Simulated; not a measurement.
# TiAl3N4: competing structures

The calculation used DFT PBE, scalar-relativistic, plane waves, PAW. Settings: cutoff 420 eV, Γ-centred meshes spaced at most about 0.3 Å⁻¹, and about 0.25 Å⁻¹ or finer for metals (2π included), Gaussian smearing. Cells run with spin keep no moment; the others have no spin polarisation.

Formation energies are uncorrected and refer to the elements' standard structures at the same level (N₂ as a molecule).

Temperature and zero-point effects are left out. Larger cells and other orderings weren't all tried, so the list isn't exhaustive. The k mesh leaves some 4 meV/atom of noise in the energy of each metallic cell.

Invented guesses were relaxed alike, and ends that match in structure were merged. ΔE counts from the first row. Coordination counts N atoms around Al and Ti (those within 1.25 times the shortest such distance or 1.15 times the sum of covalent radii). The ends were matched against large subsets of the Crystallography Open Database and the Materials Project, so a missing match doesn't prove that a structure is unreported.

| # | reached from | type and space group | atoms | Å³/atom | coordination | ΔE (meV/atom) | gap on mesh (eV) | in databases |
| --- | --- | --- | --- | --- | --- | --- | --- | --- |
| 1 | Ti and Al ordered on rock salt sites | P4/mmm (No. 123) | 8 | 8.8 | Ti 6, Al 6 | 0 | 0.00 | no match |
| 2 | Ti and Al ordered on rock salt sites | Pm-3m (No. 221) | 8 | 8.8 | Ti 6, Al 6 | 59 | 0.00 | no match |
| 3 | Ti and Al ordered on rock salt sites | I4/mmm (No. 139) | 8 | 8.8 | Ti 6, Al 6 | 67 | 0.00 | no match |

The lowest: Space group P4/mmm (No. 123), tetragonal, a = 2.906 Å, c = 8.356 Å. Around Ti lie 6 N at 2.05–2.16 Å, 4 Ti at 2.91 Å and 8 Al at 2.97 Å; Al on a site of symmetry 4/mmm has 6 N at 2.01–2.05 Å; Al on a site of symmetry 4mm is surrounded by 6 N at 2.04–2.14 Å, 8 Al at 2.89–2.91 Å and 4 Ti at 2.97 Å; N on a site of symmetry 4mm has 5 Al at 2.01–2.05 Å and 1 Ti at 2.16 Å; N on a site of symmetry 4/mmm has 4 Ti at 2.05 Å and 2 Al at 2.14 Å; 1 more site not described. Its energy over the elements is −1.23 eV/atom. A negative formation energy is needed for stability but isn't enough: competing phases decide. An observed structure of this formula, if there is one, may be missing.

```
CELL_PARAMETERS angstrom
2.90565 0.00000 0.00000
0.00000 2.90565 0.00000
0.00000 0.00000 8.35620
ATOMIC_POSITIONS crystal
Ti 0.00000 0.00000 0.50000
Al 0.00000 0.00000 0.00000
Al 0.50000 0.50000 0.24371
Al 0.50000 0.50000 0.75629
N 0.00000 0.00000 0.24092
N 0.50000 0.50000 0.50000
N 0.00000 0.00000 0.75908
N 0.50000 0.50000 0.00000
```

The second: Space group Pm-3m (No. 221), cubic, a = 4.136 Å. Ti is surrounded by 6 N at 2.07 Å and 12 Al at 2.92 Å; Al is surrounded by 6 N at 2.07 Å, 4 Ti at 2.92 Å and 8 Al at 2.92 Å; around N on a site of symmetry 4/mmm lie 2 Ti at 2.07 Å and 4 Al at 2.07 Å; N on a site of symmetry m-3m is surrounded by 6 Al at 2.07 Å. Counting N atoms around Al and Ti, the first and the second both have Ti 6, Al 6. Cells relaxed within their symmetry can be saddle points.

```yaml
crystal:
  lattice:
    - [4.13564, 0.00000, 0.00000]
    - [0.00000, 4.13564, 0.00000]
    - [0.00000, 0.00000, 4.13564]
  atoms:
    - { symbol: Ti, position: [0.50000, 0.50000, 0.50000] }
    - { symbol: Al, position: [0.00000, 0.00000, 0.50000] }
    - { symbol: Al, position: [0.50000, 0.00000, 0.00000] }
    - { symbol: Al, position: [0.00000, 0.50000, 0.00000] }
    - { symbol: N, position: [0.50000, 0.50000, 0.00000] }
    - { symbol: N, position: [0.00000, 0.50000, 0.50000] }
    - { symbol: N, position: [0.50000, 0.00000, 0.50000] }
    - { symbol: N, position: [0.00000, 0.00000, 0.00000] }
```

Some structure types and database cells were kept out of the candidates from the start, so a known form may be missing.
